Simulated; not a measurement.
# In6Se6 sheet: levels of theory, part 2 of 2

The task, for In6Se6 sheet: compare levels of theory.

DFT LDA, scalar-relativistic, plane waves, PAW, and further levels as typed in the inputs. Earlier steps stand in the parts before.

### Step 3. Single point: LDA with spin-orbit coupling

It takes the final geometry of step 2.

input.yaml reads:

```yaml
crystal:
  lattice:
    - [4.0, 0.0, 0.0]
    - [-2.0, 3.4641016151, 0.0]
    - [0.0, 0.0, 67.5508326357]
  atoms:
    - { symbol: Se, position: [0.3333333333, 0.6666666667, 0.1332329988] }
    - { symbol: In, position: [0.0, 0.0, 0.1517017215] }
    - { symbol: In, position: [0.0, 0.0, 0.1923017788] }
    - { symbol: Se, position: [0.3333333333, 0.6666666667, 0.2108468269] }
    - { symbol: Se, position: [0.0, 0.0, 0.2563407539] }
    - { symbol: In, position: [0.6666666667, 0.3333333333, 0.2748596906] }
    - { symbol: In, position: [0.6666666667, 0.3333333333, 0.3154768208] }
    - { symbol: Se, position: [1.0, 1.0, 0.3340138346] }
    - { symbol: Se, position: [0.6666666667, 0.3333333333, 0.3794736159] }
    - { symbol: In, position: [0.3333333333, 0.6666666667, 0.3980035998] }
    - { symbol: In, position: [0.3333333333, 0.6666666667, 0.4385986358] }
    - { symbol: Se, position: [0.6666666667, 0.3333333333, 0.4570693671] }
  periodic: [true, true, false]
scf:
  occupations: { method: gaussian, width: 0.01 }
  n_extra_bands: 8
output:
  eigenvalues: true
  eigenstates:
    kpoints:
      - [0.0, 0.0, 0.0]
      - [0.016667, 0.016667, 0.0]
      - [0.033333, 0.033333, 0.0]
      - [0.05, 0.05, 0.0]
      - [0.066667, 0.066667, 0.0]
      - [0.083333, 0.083333, 0.0]
      - [0.1, 0.1, 0.0]
      - [0.133333, 0.133333, 0.0]
      - [0.166667, 0.166667, 0.0]
      - [0.05, 0.0, 0.0]
      - [0.1, 0.0, 0.0]
      - [0.15, 0.0, 0.0]
    top_band: c3
    e_range: [-3, 4]
kpoints:
  mp_grid: { grid: [9, 9, 1] }
hamiltonian:
  xc: lda
  pseudopotentials: { kind: paw_fr }
magnetization:
  noncollinear: true
  spin_orbit: true
```

Launch:

```sh
dft run input.yaml --threads 8 --pin off --max-ram 24576MiB --backend cpu --events-out ev --progress --plain --runs-dir out
```

What it wrote (excerpt; [...] marks lines left out):

```text
Warning: RAYON_NUM_THREADS=8 ignored (pool sized by the plan → 8); use --threads N
scf.n_extra_bands = 8 over 174 filled bands (N_el = 174.0): the run solves 182 bands
[...]
Pseudopotentials: kind: paw_fr
Pseudopotential: Se, paw_fr, valence charge 16, recommended cutoff 420 eV (normal), Se.paw#standard-fr
Pseudopotential: In, paw_fr, valence charge 13, recommended cutoff 420 eV (normal), In.paw#standard-fr
Functional definition: SPW92
[...]
non-collinear run that drives no moment, with spin-orbit: no starting moment large enough to seed its density (crystal.atoms[].spin), no starting occupations that ask for one, no magnetisation constraint and no magnetic field, so the semilocal B_xc is pinned to zero
Crystal: 12 atoms, lattice volume = 936.012 Å³
Basis set: ecut = 420 eV, 18405 PW (Γ)
Bands: 182, of which v1, the nominal top of the filled ones, is band 174 counted from 1 (173 counted from 0)
[...]
Absolute magnetization: 0.0000 μB (∫|m|)
  site 0: m = (+0.0000, +0.0000, +0.0000) μB, |m| = 0.0000 μB  (R = 1.08 Å)
  site 1: m = (+0.0000, +0.0000, +0.0000) μB, |m| = 0.0000 μB  (R = 1.08 Å)
  site 2: m = (+0.0000, +0.0000, +0.0000) μB, |m| = 0.0000 μB  (R = 1.08 Å)
  site 3: m = (+0.0000, +0.0000, +0.0000) μB, |m| = 0.0000 μB  (R = 1.08 Å)
  site 4: m = (+0.0000, +0.0000, +0.0000) μB, |m| = 0.0000 μB  (R = 1.08 Å)
  site 5: m = (+0.0000, +0.0000, +0.0000) μB, |m| = 0.0000 μB  (R = 1.08 Å)
  site 6: m = (+0.0000, +0.0000, +0.0000) μB, |m| = 0.0000 μB  (R = 1.08 Å)
  site 7: m = (+0.0000, +0.0000, +0.0000) μB, |m| = 0.0000 μB  (R = 1.08 Å)
  site 8: m = (+0.0000, +0.0000, +0.0000) μB, |m| = 0.0000 μB  (R = 1.08 Å)
  site 9: m = (+0.0000, +0.0000, +0.0000) μB, |m| = 0.0000 μB  (R = 1.08 Å)
  site 10: m = (+0.0000, +0.0000, +0.0000) μB, |m| = 0.0000 μB  (R = 1.08 Å)
  site 11: m = (+0.0000, +0.0000, +0.0000) μB, |m| = 0.0000 μB  (R = 1.08 Å)
Free energy (F): -65060.066874 eV
[...]
E sigma→0 (E₀):  -65060.066874 eV
Fermi energy:    -5.278896 eV
[...]
--- Band table (eV; the first three rows and the last of 12) ---
[...]
```

Wall time 4.6 min (8 threads of Intel Xeon Platinum 8488C (Sapphire Rapids), shared host); peak memory 20 GiB.

### Step 4. Single point: r2SCAN, no spin

It takes the final geometry of step 2.

input.yaml, as its differences from that of step 3:

```diff
@@ -21,3 +21,3 @@
   occupations: { method: gaussian, width: 0.01 }
-  n_extra_bands: 8
+  n_extra_bands: 6
 output:
@@ -43,6 +43,2 @@
 hamiltonian:
-  xc: lda
-  pseudopotentials: { kind: paw_fr }
-magnetization:
-  noncollinear: true
-  spin_orbit: true
+  xc: r2scan
```

Launch:

```sh
dft run input.yaml --threads 8 --pin off --max-ram 24576MiB --backend cpu --events-out ev --progress --plain --runs-dir out
```

What it wrote (excerpt; [...] marks lines left out):

```text
Warning: RAYON_NUM_THREADS=8 ignored (pool sized by the plan → 8); use --threads N
scf.n_extra_bands = 6 over 87 filled bands (N_el = 174.0): the run solves 93 bands
[...]
Pseudopotentials: kind: paw
Pseudopotential: Se, paw, valence charge 16, recommended cutoff 500 eV (meta_gga), Se.paw
Pseudopotential: In, paw, valence charge 13, recommended cutoff 500 eV (meta_gga), In.paw
Functional definition: r2SCAN
[...]
Crystal: 12 atoms, lattice volume = 936.012 Å³
Basis set: ecut = 500 eV, 23977 PW (Γ), exchange–correlation on 120×120×2000 points (64 copies of the dense FFT grid, shifted against one another)
Bands: 93, of which v1, the nominal top of the filled ones, is band 87 counted from 1 (86 counted from 0)
Symmetry: 6 space group operations
Space group: P3m1 (ITA 156), of the structure as read, at distance tolerance 9.8e-5 Å
k-points: 12 of 81 (time reversal used)
[...]
SCF iter   1: F=—  HF=-66547.653403 eV  |F-HF|=—  |Δ(HF+E_count)|=         —  Δρ=3.49e-3  dr2=1.06e-1  dr2_τ=5.11e-2  ethr=1.77e-3  ⟨swp⟩=10.1  Hψ=5736  notcnv=0
[...]
SCF iter  11: F=-66547.697059 eV  HF=-66547.697059 eV  |F-HF|=1.69e-9  |Δ(HF+E_count)|=   1.59e-8  Δρ=1.05e-6  dr2=1.23e-8  dr2_τ=3.85e-10  ethr=5.75e-11  ⟨swp⟩=2.1  Hψ=2787  notcnv=0
[...]
NSCF: frozen V_eff on 12 k-points
SCF converged after 11 iterations
Free energy (F): -66547.697059 eV
[...]
E sigma→0 (E₀):  -66547.697059 eV
Fermi energy:    -5.044839 eV
[...]
--- Band table (eV; the first three rows and the last of 12) ---
[...]
```

Wall time 52 s (8 threads of Intel Xeon Platinum 8488C (Sapphire Rapids), shared host); peak memory 5.9 GiB.

### Step 5. Single point: HSE06, mesh 5×5×1

It takes the final geometry of step 2.

input.yaml, as its differences from that of step 4:

```diff
@@ -40,5 +40,9 @@
     e_range: [-3, 4]
+  write_density: true
+  write_potential: true
+  elf: true
+  volumetric_format: npy
 kpoints:
-  mp_grid: { grid: [9, 9, 1] }
+  mp_grid: { grid: [5, 5, 1] }
 hamiltonian:
-  xc: r2scan
+  xc: hse06
```

Launch:

```sh
dft run input.yaml --threads 8 --pin off --max-ram 24576MiB --backend cpu --events-out ev --progress --plain --runs-dir out
```

What it wrote (excerpt; [...] marks lines left out):

```text
Warning: RAYON_NUM_THREADS=8 ignored (pool sized by the plan → 8); use --threads N
scf.n_extra_bands = 6 over 87 filled bands (N_el = 174.0): the run solves 93 bands
[...]
Pseudopotentials: kind: paw
Pseudopotential: Se, paw, valence charge 16, recommended cutoff 420 eV (normal), Se.paw
Pseudopotential: In, paw, valence charge 13, recommended cutoff 420 eV (normal), In.paw
Functional definition: HSE06
[...]
Crystal: 12 atoms, lattice volume = 936.012 Å³
Basis set: ecut = 420 eV, 18405 PW (Γ)
Bands: 93, of which v1, the nominal top of the filled ones, is band 87 counted from 1 (86 counted from 0)
Symmetry: 6 space group operations
Space group: P3m1 (ITA 156), of the structure as read, at distance tolerance 9.8e-5 Å
k-points: 5 of 25 (time reversal used)
[...]
SCF iter   1: F=—  HF=-66407.477335 eV  |F-HF|=—  |Δ(HF+E_count)|=         —  Δρ=1.22e-3  dr2=6.31e-2  ethr=1.77e-3  ⟨swp⟩=6.6  Hψ=1896  notcnv=0
[...]
SCF 1 stopped early in 7 iterations: F = -66407.476648 eV  dr2 = 1.46e-5
[...]
Frozen-core exchange: fock
[...]
Frozen-core exchange: fock
[...]
SCF iter   6: F=-66440.715035 eV  HF=-66440.715035 eV  |F-HF|=4.51e-8  |Δ(HF+E_count)|=   1.32e-7  Δρ=1.01e-6  dr2=5.38e-8  ethr=1.46e-10  ⟨swp⟩=4.2  Hψ=1107  notcnv=0
[...]
hybrid outer 2: dexx = +3.484e-6 eV, tail = 2.33e-7 eV, Δε = 3.04e-3 eV (about 1.50e-4 eV left of the loop's levels)
NSCF: frozen V_eff on 12 k-points
WARN: The output density's exchange-correlation potential varies sharply where the density is thin. Do not read a vacuum level from v_tot or v_xc, or from such a field of the output density. On a cell that repeats whose density bears no net charge and no dipole along the vacuum's axis use [...]
hybrid SCF converged: 2 outer / 16 inner (+7 warm-up), last move |dexx| = 3.48e-6 eV, tail = 2.33e-7 eV
Stability not checked: this state was not tested for a lower state beside it, because the functional holds exact exchange (a hybrid, or Hartree-Fock), whose exchange loop this test does not read (fock_operator; see scf.lower_state_search)
Free energy (F): -66440.715036 eV
Frozen-core exchange: fock
[...]
E sigma→0 (E₀):  -66440.715036 eV
Fermi energy:    -5.093371 eV
[...]
--- Band table (eV; the first three rows and the last of 5) ---
[...]
  the weakly bound empty levels are not read free of the cell's end (exact_exchange)
```

Wall time 13 min (8 threads of Intel Xeon Platinum 8488C (Sapphire Rapids), shared host); peak memory 17 GiB.

Density in a lattice plane of the grid's cell (edges 4.00 and 67.55 Å, at 0.000 of the third edge), which holds In and Se.

Ten even steps from '0' (0.00 e/Å³) to '9' (12.09 e/Å³):
```
000000
000000
000000
000000
000000
000000
000000
000000
000000
000000
000000
000000
000000
000000
900000
300000
920002
000000
000000
000000
```
Columns run along the first of these edges and rows up along the second, over one cell in 6 and 20 even steps from the bottom left corner. Atoms in the plane (fractional): In at (0.00, 0.15), In at (0.00, 0.19), Se at (0.00, 0.26), Se at (0.00, 0.33).

ELF in the same plane.

Values, 12 rows by 6 columns:
```
0.00 0.00 0.00 0.00 0.00 0.00
0.00 0.00 0.00 0.00 0.00 0.00
0.00 0.00 0.00 0.00 0.00 0.00
0.00 0.00 0.00 0.00 0.00 0.00
0.00 0.00 0.00 0.00 0.00 0.00
0.00 0.00 0.00 0.01 0.00 0.00
0.02 0.07 0.33 0.44 0.33 0.08
0.11 0.72 0.61 0.11 0.61 0.72
0.56 0.81 0.56 0.05 0.56 0.81
0.29 0.35 0.28 0.04 0.28 0.35
0.00 0.00 0.00 0.00 0.00 0.00
0.00 0.00 0.00 0.00 0.00 0.00
```
Columns run along the first of these edges and rows up along the second, over one cell in 6 and 12 even steps from the bottom left corner. Atoms in the plane (fractional): In at (0.00, 0.15), In at (0.00, 0.19), Se at (0.00, 0.26), Se at (0.00, 0.33).

Both are smooth fields of the valence electrons: close to the nuclei they are not physical.

The highest ELF values outside the cores: 0.88 beside Se, off the lines to its neighbours, 0.9 Å from Se; 0.81 on the Se–In line, 0.9 Å from Se; 0.63 between the atoms, 1.5 Å from In.

### Step 6. Results

This closing draws on all 2 parts.

| step | level | k mesh | energy (eV) | gap on the mesh (eV) | time |
| --- | --- | --- | --- | --- | --- |
| 2 | LDA | 9×9×1 | -65048.079 | 0.69 | 40 s |
| 3 | LDA with spin-orbit coupling | 9×9×1 | -65060.067 | 0.68 | 4.6 min |
| 4 | r2SCAN | 9×9×1 | -66547.697 | 1.31 | 52 s |
| 5 | HSE06 | 5×5×1 | -66440.715 | 1.63 | 13 min |

Totals of different systems or levels have different zeros; only balanced differences at one level mean anything.

In words: The rows set the runs side by side; convergence of the settings was not tested in this session.
